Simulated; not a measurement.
Two states of VO

```
V O
1.0
     4.35925    2.17962    2.17962
     2.17962    4.35925    2.17962
     2.17962    2.17962    4.35925
V O
2 2
Direct
  0.00000 0.00000 0.00000
  0.50000 0.50000 0.50000
  0.25000 0.25000 0.25000
  0.75000 0.75000 0.75000
```

Single point with PBE, with U_eff = 6.98 eV on V d (all-electron-ortho-atomic projectors). Cutoff 420 eV, PAW datasets, 7×7×7 Γ-centred k mesh, fermi-dirac filling (width 0.0421 eV).

State A: V1 up, V2 up (collinear spin). State B: V1 up, V2 down (collinear spin).

**Question.** Which state is lower, and how do they differ?

**Answer.** State B is lower by 67.4 meV an atom at zero smearing.

```json
{"state": "A", "free energy (meV/atom)": "67.4", "largest moment in a small sphere (μB)": "2.33", "net moment (μB/cell)": "6.00", "gap on mesh (eV)": "2.70", "pressure (GPa)": "19.4", "largest force (eV/Å)": "0.00"}
{"state": "B", "free energy (meV/atom)": "0.0", "largest moment in a small sphere (μB)": "2.32", "net moment (μB/cell)": "0.00", "gap on mesh (eV)": "3.67", "pressure (GPa)": "16.1", "largest force (eV/Å)": "0.00"}
```

Origin: a known structure type with other elements, at an estimated volume, so it need not be a known compound. Caveats: atoms or cell far from equilibrium; an odd or shifted mesh can miss the band edges, so this level's true gap may be smaller.

Of two timed runs behind this (inputs of 4 atoms), the shorter took 26 s of wall time and the longer 30 s, on one thread (processor not recorded). The program was a development build.
